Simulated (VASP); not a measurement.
Runs of VASP 6.6.1 on MnCl2. It takes space group Fm-3m (No. 225, cubic). Conventional cell: a = 6.327 Å, b = 6.327 Å, c = 6.327 Å, α = 90.00°, β = 90.00°, γ = 90.00°. Mn (site symmetry m-3m) has 8 Cl at 2.74 Å as nearest neighbours. Around Cl (site symmetry -43m) lie 4 Mn at 2.74 Å. The cell comes from a database or a generator and needn't be the stable form of this composition.

| spin | U | gap on the mesh (eV) | pressure (GPa) | moment (μB) |
| --- | --- | --- | --- | --- |
| collinear, random start | Mn d U = 7 eV | 3.57 | 2.3 | 5.00 |
| off | Mn d U = 6 eV | none | (a) | - |
| collinear, zero start | Mn d U = 7 eV | none | -5.0 | (b) |
| off | Mn d U = 7 eV | none | -5.3 | - |
| collinear, random start | Mn d U = 6 eV | 3.57 | 2.1 | 5.00 |

Alike in all rows: task single point; level r2SCAN+U; potentials or basis VASP PAW PBE potentials, release 64 (Mn_pv, Cl); cell as given; k mesh 5 × 5 × 5; cutoff (eV) 520; smearing gaussian 0.05 eV.

**Question.** Estimate the missing entries.

**Answer.** (a) -5.9; (b) 1.00.

Caveats: the PAW data sets were made with another functional, which shifts forces and pressure a little; a cell with one magnetic atom can't hold antiferromagnetic order, which such compounds often take (some runs); an odd mesh through Γ misses points on the zone boundary, where band edges often lie (some runs); an odd number of electrons without spin polarisation forces a metal (some runs); a magnetic or distorted state may lie lower (some runs); U without spin polarisation on a metal has little footing (some runs).

A gap of «none» marks a metal or a gap under the smearing width.

Not every run made on this cell is shown here.

Cost: 5 timed runs behind this (r2SCAN+U single point; inputs of 3 atoms) took 31 to 72 s of wall time each (median 65 s), on one MPI rank of Intel Xeon 6975P-C (Granite Rapids). Launch command: `mpirun -np 1 vasp_std > vasp.out`. The hosts were shared with other jobs, which can slow a run.
